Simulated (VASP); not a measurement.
# EuN (Fm-3m) in VASP: further runs, part 2 of 2

VASP 6.6.1.

## 3. Single point, LDA+U, collinear spin, zero start

Contents of INCAR:

```
SYSTEM = EuN
  ALGO = Normal
  EDIFF = 1E-6
  ENCUT = 520
  GGA = CA
  ISIF = 2
  ISMEAR = 0
  ISPIN = 2
  LASPH = .TRUE.
  LCHARG = .FALSE.
  LDAU = .TRUE.
  LDAUJ = 0 0
  LDAUL = 3 -1
  LDAUPRINT = 1
  LDAUTYPE = 2
  LDAUU = 5 0
  LMAXMIX = 6
  LORBIT = 11
  LREAL = .FALSE.
  LWAVE = .FALSE.
  MAGMOM = 0 0
  NBANDS = 22
  NELM = 150
  NUPDOWN = 0.0
  PREC = Accurate
  SIGMA = 0.05
```

Contents of KPOINTS:

```
k-points
0
G
  7 7 7
  0 0 0
```

Contents of POSCAR:

```
EuN
1.0
    0.0000000000      2.5069990500      2.5069990500
    2.5069990500      0.0000000000      2.5069990500
    2.5069990500      2.5069990500      0.0000000000
Eu N
1 1
Direct
    0.5000000000      0.5000000000      0.5000000000
    0.0000000000      0.0000000000      0.0000000000
```

Potentials or basis: VASP PAW PBE potentials, release 64 (Eu, N).

Launch:

```bash
$ cat potpaw_PBE.64/Eu/POTCAR potpaw_PBE.64/N/POTCAR > POTCAR
$ mpirun -np 1 vasp_std > vasp.out
```

OUTCAR:

```text
SYSTEM = EuN
   EDIFF = 1E-6
   ENCUT = 520
   GGA = CA
   ISIF = 2
   ISMEAR = 0
   ISPIN = 2
   LASPH = .TRUE.
   LORBIT = 11
   LREAL = .FALSE.
   NELM = 150
   NUPDOWN = 0.0
   PREC = Accurate

 ion  position               nearest neighbor table
   1  0.500  0.500  0.500-   2 2.51   2 2.51   2 2.51   2 2.51   2 2.51   2 2.51
   2  0.000  0.000  0.000-   1 2.51   1 2.51   1 2.51   1 2.51   1 2.51   1 2.51

  LATTYP: Found a face centered cubic cell.
 ALAT       =     5.0139981000

  Lattice vectors:

 A1 = (   0.0000000000,   2.5069990500,   2.5069990500)
 A2 = (   2.5069990500,   0.0000000000,   2.5069990500)
 A3 = (   2.5069990500,   2.5069990500,   0.0000000000)

Analysis of symmetry for initial positions (statically):
=====================================================================
 Subroutine PRICEL returns:
 Original cell was already a primitive cell.

 Routine SETGRP: Setting up the symmetry group for a
 face centered cubic supercell.

 Subroutine GETGRP returns: Found 48 space group operations
 (whereof 48 operations were pure point group operations)
 out of a pool of 48 trial point group operations.

The static configuration has the point symmetry O_h .

Analysis of symmetry for dynamics (positions and initial velocities):
=====================================================================
 Subroutine PRICEL returns:
 Original cell was already a primitive cell.

 Routine SETGRP: Setting up the symmetry group for a
 face centered cubic supercell.

 Subroutine GETGRP returns: Found 48 space group operations
 (whereof 48 operations were pure point group operations)
 out of a pool of 48 trial point group operations.

The dynamic configuration has the point symmetry O_h .

Analysis of structural, dynamic, and magnetic symmetry:
=====================================================================
 Subroutine PRICEL returns:
 Original cell was already a primitive cell.

[... 192 lines left out ...]
  ext. energy  EPLUGINS =         0.00000000
  ---------------------------------------------------
  free energy    TOTEN  =       -16.78923944 eV

  energy without entropy =      -16.78883004  energy(sigma->0) =      -16.78903474

 E-fermi :   3.5841     XC(G=0): -11.9505

 val. band max:        3.5594385241   @ k =   0.1429   0.1429   0.0000
 cond. band min:       3.4858688709   @ k =   0.4286   0.4286   0.0000
 fundamental gap:     -0.0735696532
 Fermi energy:         3.3421191453

 spin component 1

 k-point     1 :       0.0000    0.0000    0.0000
  band No.  band energies     occupation
      1     -36.8970      1.00000
      2     -15.1995      1.00000
      3     -15.1995      1.00000
      4     -15.1995      1.00000
      5      -8.9771      1.00000
      6       0.0312      1.00000
[... 489 lines left out ...]
     21      15.3890      0.00000
     22      16.9598      0.00000
 Fermi energy:         3.5840746854

 spin component 2

 k-point     1 :       0.0000    0.0000    0.0000
  band No.  band energies     occupation
      1     -36.8944      1.00000
      2     -15.2034      1.00000
      3     -15.2034      1.00000
      4     -15.2034      1.00000
      5      -8.9713      1.00000
      6      -0.1660      1.00000
[... 489 lines left out ...]
     21      15.4921      0.00000
     22      16.8774      0.00000

------------------------ aborting loop because EDIFF is reached ----------------------------------------

  FORCE on cell =-STRESS in cart. coord.  units (eV):
  Direction    XX          YY          ZZ          XY          YZ          ZX
  --------------------------------------------------------------------------------------
  -------------------------------------------------------------------------------------
  Total       -1.5526801     -1.5526801     -1.5526801      0.0000000      0.0000000      0.0000000
  in kB      -78.9405373    -78.9405373    -78.9405373      0.0000000      0.0000000      0.0000000
  external PRESSURE =     -78.9405373 kB  Pullay stress =       0.0000000 kB

 VOLUME and BASIS-vectors are now :
 -----------------------------------------------------------------------------
  energy-cutoff  :      520.00
  volume of cell :       31.51
      direct lattice vectors                 reciprocal lattice vectors
     0.000000000  2.506999050  2.506999050    -0.199441639  0.199441639  0.199441639
     2.506999050  0.000000000  2.506999050     0.199441639 -0.199441639  0.199441639
     2.506999050  2.506999050  0.000000000     0.199441639  0.199441639 -0.199441639

 POSITION                                       TOTAL-FORCE (eV/Angst)
 -----------------------------------------------------------------------------------
      2.50700      2.50700      2.50700         0.000000     -0.000000      0.000000
      0.00000      0.00000      0.00000        -0.000000      0.000000     -0.000000
 -----------------------------------------------------------------------------------
    total drift:                                0.000000      0.000000      0.000000

  FREE ENERGIE OF THE ION-ELECTRON SYSTEM (eV)
  ---------------------------------------------------
  free  energy   TOTEN  =       -16.7892394445 eV

  energy  without entropy=      -16.7888300379  energy(sigma->0) =      -16.78903474

 total charge

# of ion       s       p       d       f       tot
--------------------------------------------------
    1        2.044   5.676   0.682   6.034  14.437
    2        1.235   2.363   0.000   0.000   3.598
--------------------------------------------------
tot          3.279   8.039   0.682   6.034  18.035

 magnetization (x)

# of ion       s       p       d       f       tot
--------------------------------------------------
    1       -0.000  -0.004  -0.022   0.039   0.013
    2       -0.000   0.010   0.000   0.000   0.010
--------------------------------------------------
tot         -0.001   0.006  -0.022   0.039   0.022
```

stdout:

```text
POSCAR found type information on POSCAR EuN
 POSCAR found :  2 types and       2 ions
 scaLAPACK will be used
 -----------------------------------------------------------------------------
|                                                                             |
|                                                                             |
|     You enforced a specific xc type in the INCAR file but a different       |
|     I HOPE YOU KNOW WHAT YOU ARE DOING!                                     |
|                                                                             |
 -----------------------------------------------------------------------------

 LDA part: xc-table for (Slater(with rela. corr.)+CA(PZ))
 , standard interpolation
 POSCAR, INCAR and KPOINTS ok, starting setup
 FFT: planning ... GRIDC
 FFT: planning ... GRID_SOFT
 FFT: planning ... GRID
 WAVECAR not read
 entering main loop
```

It took 2.5 min on 1 thread of Intel Xeon Platinum 8375C at 2.90GHz (Ice Lake), shared host; peak memory 0.18 GiB.

What came out:

```
Free energy                                           : -16.7892 eV
Pressure                                              : -7.9 GPa
Net moment                                            : 0.00 μB per cell
Valence electrons inside the program's atomic spheres : Eu 14.44; N 3.60
```

Eigenvalues of the final occupation matrices:
```
    site  spin  trace                         eigenvalues
site 1 f     1   3.04  0.00 0.02 0.02 0.02 0.99 0.99 0.99
site 1 f     2   3.00  0.00 0.01 0.01 0.01 0.99 0.99 0.99
```

Caveat: the PAW data sets were made with another functional, which shifts forces and pressure a little; spin-orbit coupling is left out, which moves the levels of the heavy elements; the total moment is fixed, so each spin has its own Fermi level.
